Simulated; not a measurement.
A crystal relaxed with r2SCAN in a PAW code has space group Fm-3m (No. 225) and a = 6.125 Å.

| atom | site | x | y | z |
| --- | --- | --- | --- | --- |
| Ag | 4a | 0.0000 | 0.0000 | 0.0000 |
| Xx | 4b | 0.5000 | 0.0000 | 0.0000 |

r2SCAN gives an indirect gap of 1.19 eV, from L to X; the least direct gap is 3.04 eV at Γ. The HSE06 gap is indirect, 1.82 eV (L to X), below the direct gap of 3.44 eV at Γ. With PBE the valence top lies at L and the conduction bottom at X, 0.68 eV higher; the smallest vertical gap, at Γ, is 2.34 eV. Meshes: r2SCAN 8×8×8, HSE06 6×6×6, PBE 8×8×8. r2SCAN's ε∞ is 6.5 in all directions.

Task: Which element is Xx?
A. I
B. H
C. Cl
D. Br

Result: A. Xx is I: AgI in the rocksalt structure. Ag has 6 I at 3.06 Å; I has 6 Ag at 3.06 Å.

No spin polarisation. The prototype was imposed, so other structures may be more stable.

Spin-orbit coupling is left out, which matters wherever the heavy atoms make up the band edges.

The meshes of the hybrids are coarse, so their gaps aren't converged to the digits shown.

Run times: 8 timed runs behind this (inputs of 2 atoms) took 2.4 s to 2.6 min of wall time each (median 8.3 s), on 2 threads of Arm Neoverse N1. Of these: PBE band structure, 3.3 s; HSE06 single point, 2.6 min. The times give a sense of scale, and aren't a controlled comparison. The hosts were shared with other jobs. The program was a development build.
